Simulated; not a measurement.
**Sn$_{5}$Se$_{3}$S$_{2}$ (R-3m) at 2 levels of theory**

One geometry, relaxed with PBE; plane waves with PAW potentials, scalar-relativistic. No spin polarisation. Gaps are the least over mesh and band path; pressure is positive in compression.

```
Sn Se S
1.0
     2.11346    1.22020   17.24669
    -2.11346    1.22020   17.24669
     0.00000   -2.44041   17.24669
Sn Se S
5 3 2
Direct
  0.60321 0.60321 0.60321
  0.20107 0.20107 0.20107
  0.79893 0.79893 0.79893
  0.39679 0.39679 0.39679
  0.00000 0.00000 0.00000
  0.90209 0.90209 0.90209
  0.50000 0.50000 0.50000
  0.09791 0.09791 0.09791
  0.30154 0.30154 0.30154
  0.69846 0.69846 0.69846
```

```tsv
level	cutoff (eV)	k mesh	gap (eV)	pressure (GPa)
PBE	420	12×12×12	0.09	0.0
```

Problem. What comes out on the same cell with r2SCAN?

Solution.
| level | cutoff (eV) | k mesh | gap (eV) | pressure (GPa) |
| --- | --- | --- | --- | --- |
| r2SCAN | 500 | 12×12×12 | 0.03 | -1.1 |

It was reached by relaxing an invented guess, and it needn't be the stable form of this composition.

Wall-clock times with 10 atoms in the input, where recorded: PBE single point, 3.4 min; PBE cell relaxation, 3.6 min; r2SCAN single point, 6 min. They ran on 4 threads of Intel Xeon Platinum 8488C (Sapphire Rapids). This isn't a like-for-like benchmark. The hosts were shared, and the program was a development build.
